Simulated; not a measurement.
A run on a free-standing Janus 1T monolayer of MoSSe left the output below. Cell and atoms come from a relaxation with r2SCAN.

Structure:
```
CELL_PARAMETERS angstrom
3.25254 0.00000 0.00000
-1.62627 2.81678 0.00000
0.00000 0.00000 30.29136
ATOMIC_POSITIONS crystal
Mo 0.00000 0.00000 0.29962
S 0.33333 0.66667 0.34954
Se 0.66667 0.33333 0.24218
```
Periodic in the plane only; c spans the vacuum.

Output, abridged:
```
scf.n_extra_bands = 4 over 18 filled bands (N_el = 36.0): the run solves 22 bands
Functional definition: r2SCAN
Crystal: 3 atoms, lattice volume = 277.520 Å³
Basis set: ecut = 500 eV, 6957 PW (Γ)
Bands: 22, of which v1, the nominal top of the filled ones, is band 18 counted from 1 (17 counted from 0)
Symmetry: 6 space group operations
Space group: P3m1 (ITA 156)
k-points: 19 of 144 (time reversal used)
preconditioner: auto → LDOS  [σ=0.020 eV  ℏωp=9.5 eV  β→1.0]
SCF converged after 8 iterations
Free energy (F): -11353.236681 eV
Internal energy: -11353.235697 eV  (E = F + TS)
E sigma→0 (E₀):  -11353.236189 eV
Entropy (-TS):   -0.000984 eV (-0.328 meV/atom)
Fermi energy:    -4.889360 eV
--- Forces (eV/Å), atoms counted from 1 ---
  atom   1  Mo      0.00000      0.00000    -0.00167
  atom   2  S       0.00000      0.00000      0.00045
  atom   3  Se      0.00000      0.00000      0.00132
--- 2D stress c σ (N/m, compression-positive) ---
        0.000142       0.000000       0.000000
        0.000000       0.000142       0.000000
        0.000000       0.000000       0.000000
  P = ½ c Tr σ = 0.0001 N/m
--- Band table (eV; the first three rows and the last of 19) ---
  k-point 0: bands = […, -8.8827, -8.8827, -8.2175, -5.9138, -5.9138, -5.8171, -4.9069, -4.9069, -1.5559, -1.5559]
  k-point 1: bands = […, -9.3427, -8.8308, -7.8482, -6.4921, -6.2299, -5.8647, -4.7710, -4.6172, -1.9718, -1.6334]
  k-point 2: bands = […, -9.9408, -8.7327, -7.9264, -7.3650, -6.6574, -5.9977, -4.6137, -4.2633, -2.5042, -1.7409]
  k-point 18: bands = […, -10.6489, -10.5790, -8.9869, -8.9559, -8.9147, -4.6126, -4.4869, -4.2167, -1.7696, -1.6995]
```

The file bands.tsv (bands near the Fermi energy, numbered from 0, rounded):
```tsv
# k_distance	band_13	band_14	band_15	band_16	band_17	band_18	band_19	band_20	band_21
# fermi_ev = -4.889360
# [0, 0, 0] at k_distance = 0.000000
# [0.5, 0, 0] at k_distance = 1.115313
# [0.3333333333, 0.3333333333, 0] at k_distance = 1.759239
# [0.2, 0.2, 0] at k_distance = 2.274380
# [0.3, 0.3, 0] at k_distance = 2.660736
# levels_relative_to = fermi_ev
0.000	-3.993	-3.328	-1.024	-1.024	-0.928	-0.018	-0.018	3.333	3.333
1.115	-4.965	-4.205	-3.169	-2.077	-1.635	0.911	1.574	3.361	3.977
1.759	-5.690	-4.098	-4.067	-4.025	0.277	0.402	0.673	3.120	3.190
2.274	-4.788	-4.186	-3.621	-2.682	-0.671	0.042	1.327	2.118	3.626
2.661	-5.219	-4.398	-4.000	-3.772	0.138	0.235	1.004	2.689	3.591
```
In order the rows are Γ, M, K, K–Γ (0.40), K–Γ (0.10).

Question: What input produced it? Give the YAML.

Answer:
```yaml
crystal:
  # lattice and atoms as above
  periodic: [true, true, false]
kpoints:
  mp_grid: { grid: [12, 12, 1] }
  band_path:
    path:
      - [0.0, 0.0, 0.0]
      - [0.5, 0.0, 0.0]
      - [0.3333333333, 0.3333333333, 0.0]
      - [0.2, 0.2, 0.0]
      - [0.3, 0.3, 0.0]
    npoints: 1
hamiltonian:
  xc: r2scan
scf:
  occupations: { method: fermi_dirac, width: 0.02 }
  n_extra_bands: 4
output:
  forces: true
  stress: true
  eigenvalues: true
```
A stress in N/m and a mesh with one point along c mark a sheet. A single point prints forces and stress when the output block asks for them. This is the file that was run; thresholds and some counts can't be read off the log exactly.

With r2SCAN the bands overlap by 0.29 eV (counted from 1, band 18 peaks at K and band 19 bottoms out at Γ): no gap.

The cell comes from a prototype generator: it can be a known phase or a hypothetical one. Spin polarisation is off.

The runs are scalar-relativistic, without spin-orbit coupling.

Where bands overlap, v1 and c1 are numbered by the electron count and aren't everywhere filled or empty.

Where bands overlap the cell is a metal at that level, and these k meshes limit energies, forces and stress. Overlaps of a few tenths of an eV in semilocal functionals can be an artefact that a hybrid or GW lifts.
